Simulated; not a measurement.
## Computed properties of TlF (h-MgO type)

All numbers come from a plane-wave code. Simulation only: non-magnetic, and no claim that this is the phase found in nature.

TlF in the h-MgO-type structure, relaxed with r2SCAN. It is hexagonal, P6_3/mmc (No. 194); a = 4.615 Å, c = 5.582 Å in the conventional setting, 25.74 Å³ an atom. Around Tl lie 5 F at 2.66–2.79 Å; around F lie 5 Tl at 2.66–2.79 Å.

```cif
data_structure
_symmetry_space_group_name_H-M 'P6_3/mmc'
_symmetry_Int_Tables_number 194
_cell_length_a 4.6146
_cell_length_b 4.6146
_cell_length_c 5.5822
_cell_angle_alpha 90.000
_cell_angle_beta 90.000
_cell_angle_gamma 120.000
_cell_volume 102.95
loop_
_atom_site_label
_atom_site_type_symbol
_atom_site_symmetry_multiplicity
_atom_site_Wyckoff_symbol
_atom_site_fract_x
_atom_site_fract_y
_atom_site_fract_z
_atom_site_occupancy
Tl1 Tl 2 c 0.33333 0.66667 0.25000 1
F1 F 2 d 0.66667 0.33333 0.25000 1
```

Relaxed lattice by functional, symmetry kept:
```csv
functional,k mesh,a (Å),c (Å),volume (Å³/atom)
PBE,12×12×6,4.702,5.726,27.41
r2SCAN,6×6×4,4.615,5.582,25.74
PBEsol,6×6×4,4.593,5.549,25.34
LDA,6×6×4,4.490,5.423,23.66
```

Gaps on the r2SCAN cell, each the least over its mesh and the special points:
```
                                    level  k mesh  gap (eV)      kind           edges  least direct gap (eV)       rough cost
                                      LDA   6×6×6      2.79  indirect  H → L–M (0.20)                   2.94   4 core-seconds
                                      PBE   6×6×6      2.92  indirect  H → L–M (0.20)                   3.08   8 core-seconds
                                  PBE+SOC   6×6×6      2.77  indirect  H → L–M (0.20)                   2.93  40 core-seconds
                                   r2SCAN   6×6×6      3.20  indirect  H → L–M (0.20)                   3.35  14 core-seconds
                                    HSE06   6×6×4      3.86  indirect  H → L–M (0.20)                   4.00   6 core-minutes
                                 DDH-PBE0   6×6×4      4.80  indirect  H → L–M (0.20)                   4.94   7 core-minutes
                                     PBE0   6×6×4      4.56  indirect  H → L–M (0.20)                   4.70   6 core-minutes
G0W0@PBE (307 empty bands, 120 eV, 6×6×4)   6×6×4      4.37         –    H → L (mesh)                      –  16 core-minutes
```
PBE: smearing of 0.02 eV; the others have fixed occupations.
Wave cutoffs: 420 eV, 500 eV (r2SCAN).
Points off the special ones are mesh points or PBE's searched band edges, reused at the other levels.
The G0W0 gap is PBE's gap over the path plus the quasiparticle shift read on the mesh. G0W0 values are finite-basis, finite-mesh values.
Costs come from shared machines and give only the order; PBE's includes the band path.

The HSE06 gap is indirect, 3.86 eV (H to L–M (0.20 of the way from L)), below the direct gap of 4.00 eV at L–M (0.20 of the way from L). Spin-orbit coupling changes the PBE gap by -0.16 eV, to 2.77 eV.

r2SCAN covers 30 % of the step from PBE to HSE06, while HSE06 needs about 28 times r2SCAN's cost (on a coarser mesh). For gaps to 0.1 eV, spin-orbit coupling (up to 0.16 eV here) has to be included. All these functionals give a gap of the same kind, indirect.

Only the levels marked +SOC include spin-orbit coupling.

The meshes of the hybrids are coarse, so their gaps aren't converged to the digits shown.

With a shallow d shell on the cation, G0W0 converges slowly in bands and cutoff, so these values are in doubt.
